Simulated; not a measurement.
The structure comes from a relaxation in the same program, started in the CdI2 type, and has space group P-3m1. Whether it is a known phase or the ground state wasn't checked.

An input for MgBr2: DFT, PBE, all-electron LAPW, scalar-relativistic.

Command: `dft run input.yaml --threads 1 --pin off --max-ram 3072MiB --backend cpu --events-out ev --progress --plain --runs-dir out` The run took 29 s on 1 thread of Intel(R) Xeon(R) 6975P-C (Granite Rapids) (shared host), peak memory 0.54 GiB.

```yaml
crystal:
  lattice:
    - [3.8838499636, 0.0, 0.0]
    - [-1.9419249818, 3.363512733, 0.0]
    - [0.0, 0.0, 7.2710816459]
  atoms:
    - { symbol: Mg, position: [0.0, 0.0, 0.0] }
    - { symbol: Br, position: [0.3333333333, 0.6666666667, 0.2071825531] }
    - { symbol: Br, position: [0.6666666667, 0.3333333333, 0.7928174469] }
kpoints:
  mp_grid: { grid: [11, 11, 6] }
  band_path:
    path:
      - [0.0, 0.0, 0.0]
      - [0.5, 0.0, 0.0]
      - [0.3333333333, 0.3333333333, 0.0]
      - [0.0, 0.0, 0.0]
      - [0.0, 0.0, 0.5]
      - [0.5, 0.0, 0.5]
      - [0.3333333333, 0.3333333333, 0.5]
      - [0.0, 0.0, 0.5]
      - [0.5, 0.0, 0.5]
    npoints: 14
scf:
  occupations: { method: fermi_dirac, width: 0.05 }
hamiltonian:
  xc: pbe
  pseudopotentials: { kind: all_electron, lapw: { basis_error: 0.001 } }
output:
  forces: true
  stress: true
  eigenvalues: true
  populations: true
  dos: { projected: true, de: 0.2, e_range: [-14, 8] }
```

Set-up and iterations as logged by the program (the results part is left out, to be predicted):

```
Mg: projections on atomic orbitals take those of the free atom 1s2 2s2 2p6 3s2, of charge +0.00 (hamiltonian.pseudopotentials.projection_atoms)
Br: projections on atomic orbitals take those of the free atom 1s2 2s2 2p6 3s2 3p6 3d10 4s2 4p5, of charge +0.00 (hamiltonian.pseudopotentials.projection_atoms)
LAPW: plane waves up to 7.092 Å⁻¹, error target 1.0e-3 eV per atom; small_component_spin mean_spin; Mg in spheres of 1.297 Å, 10 of its electrons in bands, Dirac shells []; Br in spheres of 1.405 Å, 25 of its electrons in bands, Dirac shells []
Engine: dft
Pseudopotentials: kind: all_electron
Pseudopotential: Mg, LAPW, valence charge 10, Koelling and Harmon's equation, gaussian nucleus
Pseudopotential: Br, LAPW, valence charge 25, Koelling and Harmon's equation, gaussian nucleus
Functional definition: PBE
  parameter kappa = 0.804
  parameter beta = 0.06672455060314922
  exchange = pbe_x(kappa = kappa, mu = beta*pi^2/3)
  correlation = pbe_c(beta = beta)
Crystal: 3 atoms, lattice volume = 94.985 Å³
Basis set: ecut = 191.60954364535823 eV, 575 PW (Γ), exchange–correlation at level 2
Bands: 36, of which v1, the nominal top of the filled ones, is band 30 counted from 1 (29 counted from 0)
Symmetry: 12 space group operations
Space group: P-3m1 (ITA 164), of the structure as read, at distance tolerance 4.6e-5 Å
k-points: 84 of 726
Non-local potential: Mg, projectors of the file, none
Non-local potential: Br, projectors of the file, none
Initial density: superposition of atomic densities (chi_scale 0.1, normalization cell, long waves kept (reshape's long-wave potential 0.48 eV rms))
Initial wavefunctions: plane waves of lowest kinetic energy (no species holds an atomic orbital)
Functional: x = pbe(κ = 0.804, μ = 0.2195149727645171), c = pbe(β = 0.06672455060314922)
iter 1 solved again at ethr=1.08e-3 eV; its pass at ethr=1.00e-1 eV (dr2=6.46e-1 eV) is discarded
SCF iter   1: F=—  HF=-147306.456630 eV  |F-HF|=—  |Δ(HF+E_count)|=         —  Δρ=1.93e-2  dr2=6.45e-1  ethr=1.08e-3  ⟨swp⟩=2.1  Hψ=19256  notcnv=0
SCF iter   2: F=—  HF=-147306.232225 eV  |F-HF|=—  |Δ(HF+E_count)|=   2.24e-1  Δρ=9.57e-3  dr2=1.43e-1  ethr=1.07e-3  ⟨swp⟩=2.1  Hψ=9246  notcnv=0
SCF iter   3: F=—  HF=-147306.218652 eV  |F-HF|=—  |Δ(HF+E_count)|=   1.36e-2  Δρ=3.66e-3  dr2=2.21e-2  ethr=2.39e-4  ⟨swp⟩=2.0  Hψ=9238  notcnv=0
iter 4 solved again at ethr=1.20e-6 eV; its pass at ethr=3.68e-5 eV (dr2=7.22e-4 eV) is discarded
SCF iter   4: F=—  HF=-147306.221736 eV  |F-HF|=—  |Δ(HF+E_count)|=         —  Δρ=7.16e-4  dr2=7.24e-4  ethr=1.20e-6  ⟨swp⟩=2.0  Hψ=15310  notcnv=0
the basis was enlarged: its passes take 137.9 KiB over the memory plan, 1 of 1 planned eigensolver slots
SCF iter   5: F=—  HF=-147306.221659 eV  |F-HF|=—  |Δ(HF+E_count)|=   7.67e-5  Δρ=1.63e-4  dr2=3.15e-5  ethr=1.20e-6  ⟨swp⟩=3.0  Hψ=9013  notcnv=0
SCF iter   6: F=—  HF=-147306.221707 eV  |F-HF|=—  |Δ(HF+E_count)|=   4.83e-5  Δρ=4.03e-5  dr2=2.03e-6  ethr=5.26e-8  ⟨swp⟩=3.0  Hψ=9118  notcnv=0
SCF iter   7: F=—  HF=-147306.221709 eV  |F-HF|=—  |Δ(HF+E_count)|=   1.57e-6  Δρ=1.63e-5  dr2=4.53e-7  ethr=3.38e-9  ⟨swp⟩=3.0  Hψ=9004  notcnv=0
SCF iter   8: F=-147306.221710 eV  HF=-147306.221710 eV  |F-HF|=2.24e-8  |Δ(HF+E_count)|=   8.13e-7  Δρ=3.69e-6  dr2=2.36e-8  ethr=7.55e-10  ⟨swp⟩=3.0  Hψ=9201  notcnv=0
```

(1) What pressure will this run report?

(2) Is there a band gap?

## Answers

(1) -0.01 GPa (positive in compression).

(2) 4.47 eV, direct at Γ.
